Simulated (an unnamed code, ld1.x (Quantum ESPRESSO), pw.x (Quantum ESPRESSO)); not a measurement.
# From atom to crystal: RRKJ potential for hydrogen (H)

ld1.x (Quantum ESPRESSO) 7.5 input, shortened:

```
&input
   title='H', zed=1., rel=1, dft='PW', iswitch=3,
   config='1s1 2p-2'
 /
 &inputp
   pseudotype=2, tm=.false., rho0=0.01, lloc=0,
   nlcc=.false.
 /
2
2P  2  1  -2.00  -0.05  1.25  1.25  0.0
1S  1  0   1.00   0.00  1.30  1.30  0.0
 &test
   configts(1)='1s1'
 /
```

Atomic tests: cutoffs needed: 18 Ry and 35 Ry (the cutoffs (Ry, on a coarse ladder) from which the occupation-weighted sum of valence levels, in a spherical-Bessel basis at the reference potential, stays within 10 and 1 mRy of its value at 400 Ry); ghost test: no extra level below or beside the all-electron valence levels (p, s, d, f tested) (spherical-Bessel basis up to 400 Ry, 20 bohr box).

Crystal test: bcc H in pw.x 7.5, no spin, 18³ k-points, Fermi–Dirac smearing 0.01 Ry, cutoffs 45/180 Ry. The lattice is a test structure that the element need not adopt, and mesh and smearing are coarse.

pw.x input:

```
&control
  calculation='scf', prefix='x', pseudo_dir='./', outdir='./tmp', tstress=.true., disk_io='none'
/
&system
  ibrav=0, nat=1, ntyp=1, ecutwfc=45, ecutrho=180, nbnd=7,
  occupations='smearing', smearing='fd', degauss=0.01
/
&electrons
  conv_thr=1e-09, mixing_beta=0.4, electron_maxstep=70
/
ATOMIC_SPECIES
H 1.0 H.UPF
CELL_PARAMETERS angstrom
  -0.90592795 0.90592795 0.90592795
  0.90592795 -0.90592795 0.90592795
  0.90592795 0.90592795 -0.90592795
ATOMIC_POSITIONS crystal
H 0.0000 0.0000 0.0000
K_POINTS automatic
18 18 18 0 0 0
```

```bash
pw.x < H.scf.in > H.scf.out
```

Problem. How does the run end?

Solution. It converges; the pressure is -1.61 GPa against -2.42 GPa from all-electron LAPW.  The log shows:

```
Message from routine setup:
     using ibrav=0 with symmetry is DISCOURAGED, use correct ibrav instead
     lattice parameter (alat)  =       2.9652  a.u.
     unit-cell volume          =      20.0695 (a.u.)^3
     number of electrons       =         1.00
     number of Kohn-Sham states=            7
     kinetic-energy cutoff     =      45.0000  Ry
     charge density cutoff     =     180.0000  Ry
     scf convergence threshold =      1.0E-09
     Exchange-correlation= PW
     number of k points=   195  Fermi-Dirac smearing, width (Ry)=  0.0100
     iteration #  1     ecut=    45.00 Ry     beta= 0.40
     total energy              =      -1.07011710 Ry
     estimated scf accuracy    <       0.00001963 Ry
     iteration #  2     ecut=    45.00 Ry     beta= 0.40
     total energy              =      -1.07011780 Ry
     estimated scf accuracy    <       0.00000710 Ry
     iteration #  3     ecut=    45.00 Ry     beta= 0.40
     the Fermi energy is     3.8227 ev
!    total energy              =      -1.07011781 Ry
     estimated scf accuracy    <          1.1E-10 Ry
     smearing contrib. (-TS)   =      -0.00043589 Ry
     The total energy is F=E-TS. E is the sum of the following terms:
     one-electron contribution =       0.63742938 Ry
     hartree contribution      =       0.01631000 Ry
     xc contribution           =      -0.66053353 Ry
     ewald contribution        =      -1.06288777 Ry
     convergence has been achieved in   3 iterations
          total   stress  (Ry/bohr**3)                   (kbar)     P=      -16.11
     Message from routine punch:
     Nothing written, as per user request (disk_io='none')
```

Time and hardware: one of the runs behind this took 2.6 s (wall time) on one thread (processor not recorded).
